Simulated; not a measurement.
# TiGe4Pd2 (P4/mmm) at 2 levels of theory

One geometry, relaxed with PBE; plane waves with PAW potentials, scalar-relativistic. Collinear spin, ending at 0.6 μB a primitive cell. Gaps are the least over mesh and band path; pressure is positive in compression.

```cif
data_structure
_symmetry_space_group_name_H-M 'P4/mmm'
_symmetry_Int_Tables_number 123
_cell_length_a 4.4524
_cell_length_b 4.4524
_cell_length_c 6.0637
_cell_angle_alpha 90.000
_cell_angle_beta 90.000
_cell_angle_gamma 90.000
_cell_volume 120.21
loop_
_atom_site_label
_atom_site_type_symbol
_atom_site_symmetry_multiplicity
_atom_site_Wyckoff_symbol
_atom_site_fract_x
_atom_site_fract_y
_atom_site_fract_z
_atom_site_occupancy
Ti1 Ti 1 c 0.50000 0.50000 0.00000 1
Ge1 Ge 4 i 0.00000 0.50000 0.73993 1
Pd1 Pd 1 d 0.50000 0.50000 0.50000 1
Pd2 Pd 1 a 0.00000 0.00000 0.00000 1
```

| level | cutoff (eV) | k mesh | gap (eV) | pressure (GPa) | largest moment (μB) |
| --- | --- | --- | --- | --- | --- |
| PBE | 420 | 8×8×6 | 0 | 0.0 | 0.44 |

Problem. What comes out on the same cell with r2SCAN?

Solution.
| level | cutoff (eV) | k mesh | gap (eV) | pressure (GPa) | largest moment (μB) |
| --- | --- | --- | --- | --- | --- |
| r2SCAN | 500 | 8×8×6 | 0 | -3.0 | 0.62 |

The state reached may not be the lowest one.

It was reached by relaxing an invented guess, and it needn't be the stable form of this composition.

Run times: 4 of the runs behind this (inputs of 7 atoms) took 27 s to 8.2 min of wall time each, on one thread of Intel Xeon at 2.7 GHz. Of these: PBE cell relaxation (2 runs), 27 s to 5.2 min each; r2SCAN single point, 8.2 min. Each time covers all that its run computed. The hosts were shared with other jobs. The program was a development build.
